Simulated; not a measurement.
input.yaml

```yaml
crystal:
  lattice:
    - [0.0, 2.6163876565, 2.6163876565]
    - [2.6163876565, 0.0, 2.6163876565]
    - [2.6163876565, 2.6163876565, 0.0]
  atoms:
    - { symbol: Ni, position: [0.125, 0.125, 0.125], spin: -0.839 }
    - { symbol: Ni, position: [0.875, 0.875, 0.875], spin: -0.839 }
hamiltonian:
  xc: pbe
  pseudopotentials:
    kind: paw
    paw:
      Ni: "pseudopotentials/Ni.paw"
basis:
  ecutwfc: 420
  fft_grid_basis: typed
kpoints:
  mp_grid: { grid: [17, 17, 17], shift: [0, 0, 0] }
magnetization:
  spin_polarized: true
scf:
  occupations: { method: fermi_dirac, width: 0.05 }
output:
  stress: true
```

Output

```
Engine: dft, x86_64-unknown-linux-gnu
Pseudopotentials: kind: paw
Pseudopotential: Ni, paw, valence charge 18, recommended cutoff 420 eV (normal) 
Functional definition: PBE
  parameter kappa = 0.804
  parameter beta = 0.06672455060314922
  exchange = pbe_x(kappa = kappa, mu = beta*pi^2/3)
  correlation = pbe_c(beta = beta)
Crystal: 2 atoms, lattice volume = 35.821 Å³
Basis set: ecut = 420 eV, 725 PW (Γ)
Bands: 23, of which v1, the nominal top of the filled ones, is band 18 counted from 1 (17 counted from 0)
Symmetry: 48 space group operations
Space group: Fd-3m (ITA 227), of the structure as read, at distance tolerance 3.3e-5 Å
Magnetic group: BNS 227.128 (UNI 1630), of the structure as read, at distance tolerance 3.3e-5 Å
k-points: 165 of 4913
Non-local potential: Ni, projectors of the file, l = 0: 3, l = 1: 2, l = 2: 3, l = 3: 1
PAW form: soft (Blöchl's): semilocal exchange-correlation on the pseudo side does not see the compensation charge
PAW one-centre angular grid: Ni, 590 points (default); XC on 64 Gauss nodes
Initial density: superposition of atomic densities (chi_scale 0.1, normalization cell)
Starting moments: Σ|m| = 1.678 μB on 2 of 2 sites
Initial wavefunctions: pseudopotential atomic-orbital guess
Functional: x = pbe(κ = 0.804, μ = 0.2195149727645171), c = pbe(β = 0.06672455060314922)
iter 1 solved again at ethr=4.99e-4 eV; its pass at ethr=3.10e-3 eV (dr2=1.80e-1 eV) is discarded
SCF iter   1: F=—  HF=-11674.835143 eV  |F-HF|=—  |Δ(HF+E_count)|=         —  Δρ=4.31e-2 (↑3.76e-2 ↓4.31e-2)  dr2=1.81e-1  dr2_m=4.81e-1  M=-2.017 μB ∫|m|=2.126 μB  β_m=0.30  ethr=4.99e-4  ⟨swp⟩=1.0  Hψ=39698  notcnv=0
Mixer restart at iter 1: flushing history
spin=Collinear: Kerker preconditioning applied to the charge; magnetization (m = ρ↑ − ρ↓) channel mixes plain (no charge-response kernel on spin).
SCF iter   2: F=—  HF=-11675.518797 eV  |F-HF|=—  |Δ(HF+E_count)|=   6.84e-1  Δρ=3.38e-2 (↑1.34e-2 ↓3.38e-2)  dr2=3.33e-1  dr2_m=1.29e-1  M=-1.874 μB ∫|m|=2.010 μB  β_m=0.53  ethr=4.99e-4  ⟨swp⟩=2.0  Hψ=8636  notcnv=0
SCF iter   3: F=—  HF=-11676.607823 eV  |F-HF|=—  |Δ(HF+E_count)|=    1.09e0  Δρ=1.12e-2 (↑1.03e-2 ↓1.12e-2)  dr2=2.08e-1  dr2_m=2.27e-3  M=-1.726 μB ∫|m|=1.900 μB  β_m=0.76  ethr=4.99e-4  ⟨swp⟩=3.1  Hψ=13842  notcnv=0
SCF iter   4: F=—  HF=-11677.008560 eV  |F-HF|=—  |Δ(HF+E_count)|=   4.01e-1  Δρ=3.02e-2 (↑3.02e-2 ↓1.91e-2)  dr2=6.35e-1  dr2_m=1.16e-2  M=-1.592 μB ∫|m|=1.777 μB  β_m=0.62  ethr=4.99e-4  ⟨swp⟩=2.5  Hψ=14479  notcnv=0  recentre
SCF iter   5: F=—  HF=-11676.998945 eV  |F-HF|=—  |Δ(HF+E_count)|=   9.62e-3  Δρ=6.33e-3 (↑6.33e-3 ↓3.76e-3)  dr2=2.05e-2  dr2_m=8.21e-4  M=-1.638 μB ∫|m|=1.835 μB  β_m=0.84  ethr=4.99e-4  ⟨swp⟩=3.1  Hψ=15157  notcnv=0
SCF iter   6: F=—  HF=-11676.997079 eV  |F-HF|=—  |Δ(HF+E_count)|=   1.87e-3  Δρ=1.54e-3 (↑1.47e-3 ↓1.54e-3)  dr2=4.34e-3  dr2_m=2.34e-4  M=-1.619 μB ∫|m|=1.824 μB  β_m=0.92  ethr=5.69e-5  ⟨swp⟩=3.0  Hψ=15686  notcnv=0  defer=1
SCF iter   7: F=—  HF=-11676.997133 eV  |F-HF|=—  |Δ(HF+E_count)|=   5.42e-5  Δρ=1.77e-3 (↑1.77e-3 ↓4.35e-4)  dr2=8.20e-4  dr2_m=2.17e-4  M=-1.617 μB ∫|m|=1.826 μB  β_m=0.96  ethr=1.20e-5  ⟨swp⟩=2.0  Hψ=12457  notcnv=0  defer=1
SCF iter   8: F=—  HF=-11676.997352 eV  |F-HF|=—  |Δ(HF+E_count)|=   2.18e-4  Δρ=4.05e-4 (↑4.05e-4 ↓8.72e-5)  dr2=4.29e-5  dr2_m=1.19e-5  M=-1.618 μB ∫|m|=1.828 μB  β_m=0.98  ethr=2.28e-6  ⟨swp⟩=2.1  Hψ=10904  notcnv=0  defer=1
SCF iter   9: F=—  HF=-11676.997366 eV  |F-HF|=—  |Δ(HF+E_count)|=   1.44e-5  Δρ=1.90e-5 (↑1.87e-5 ↓1.90e-5)  dr2=3.50e-7  dr2_m=4.40e-9  M=-1.618 μB ∫|m|=1.828 μB  β_m=0.99  ethr=1.19e-7  ⟨swp⟩=2.0  Hψ=10884  notcnv=0  defer=1
SCF iter  10: F=—  HF=-11676.997366 eV  |F-HF|=—  |Δ(HF+E_count)|=   3.14e-7  Δρ=7.92e-6 (↑7.92e-6 ↓4.68e-6)  dr2=3.31e-8  dr2_m=1.04e-9  M=-1.618 μB ∫|m|=1.828 μB  β_m=0.99  ethr=9.72e-10  ⟨swp⟩=2.1  Hψ=11555  notcnv=0  defer=1
SCF iter  11: F=-11676.997366 eV  HF=-11676.997366 eV  |F-HF|=1.56e-10  |Δ(HF+E_count)|=   5.54e-9  Δρ=3.67e-7 (↑2.51e-7 ↓3.67e-7)  dr2=5.10e-11  dr2_m=1.27e-11  M=-1.618 μB ∫|m|=1.828 μB  ethr=9.20e-11  ⟨swp⟩=2.1  Hψ=23627  notcnv=0
SCF 1 converged in 11 iterations: F = -11676.997366 eV  dr2 = 5.10e-11
SCF converged after 11 iterations
Magnetization: -1.6181 μB (17.1910 up, 18.8090 down)
Absolute magnetization: 1.8295 μB (∫|ρ↑−ρ↓|, with the PAW one-centre terms)
Spin contamination: 0.0251 ħ² per cell (⟨S²⟩ above its minimum at these occupations)
Per-site moments (μB) at R_I (Å): [(-0.8515872502181716, 0.9346664978792762), (-0.8515872502181714, 0.9346664978792762)]
Free energy (F): -11676.997366 eV
Harris-Foulkes:  -11676.997366 eV  (|F-HF|=1.56e-10)
Internal energy: -11676.964776 eV  (E = F + TS)
E sigma→0 (E₀):  -11676.981071 eV
Entropy (-TS):   -0.032590 eV (-16.295 meV/atom)
Fermi energy:    9.316800 eV
--- Per-component energies (eV) ---
  E_band       = -880.557863
  E_kinetic    = 560.853745
  E_local      = -9120.439047  (includes V_loc(G=0)·N_el)
  E_nonlocal   = 1278.852547
  E_hartree    = 3837.327320
  E_xc         = -164.914201
  E_vxc        = -212.251917  (∫ρ·V_xc dr)
  E_paw        = -3265.835939  (= ΣΔE_a)
  E_vpaw       = -1062.229094  (= ΣTr[D̂ρ^β])
  E_aug_tail   = 0.000913  (compensation charges beyond the density's cutoff)
  E_ewald      = -4802.810115
  E_smearing   = -0.032590  (= −TS)
  E_closure    = 0.000000  (closes the sum)
  Σ components = -11676.997366   (vs F -11676.997366, Δ=0.00e0)
--- Stress (GPa, compression-positive) ---
       -5.811183       0.000000       0.000000
        0.000000      -5.811183       0.000000
       -0.000000      -0.000000      -5.811183
  P = ⅓ Tr σ = -5.8112 GPa (-58.112 kbar)
```

The PBE equation of state behind this (2 atoms in its input) took 29 s on one thread (processor not recorded). The program was a development build.
